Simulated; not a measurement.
# Notes on KBiS2

```
Bi K S
1.0
     4.15797    0.00000    0.00000
    -2.07898    3.60090    0.00000
    -2.07898    1.20030    7.48471
Bi K S
1 1 2
Direct
  0.50000 0.50000 0.50000
  0.00000 0.00000 0.00000
  0.23852 0.76148 0.71556
  0.76148 0.23852 0.28444
```

Level: PBE, spin-orbit coupling; 420 eV; 6×6×6 Γ-centred mesh; fermi-dirac occupations (width 0.1 eV); the program, fixed geometry.

The state carries no moments; the state need not be the lowest.

Electronic structure: The gap is 1.01 eV, indirect (the least direct gap found is 1.27 eV). A semilocal functional usually gives too small a gap.
Forces: The largest is on S3 (and as large on other atoms): 0.16 eV/Å, components (0.00, 0.00, -0.16). It makes 56° with the line to a nearest neighbour, Bi1 at 2.89 Å.
Band edges: Within 0.7 eV of the edges, the states project mainly on S p (88 %) below the gap and on Bi p (56 %) and S p (29 %) above it.
Stress: The pressure is -0.3 GPa (compression positive), so with the atoms held at these fractions the cell is close to zero pressure.

Origin: a known structure type with other elements, at an estimated volume, so it need not be a known compound.

The run behind this (4 atoms in its input) took 46 s on 2 threads (processor not recorded). The program was a development build.
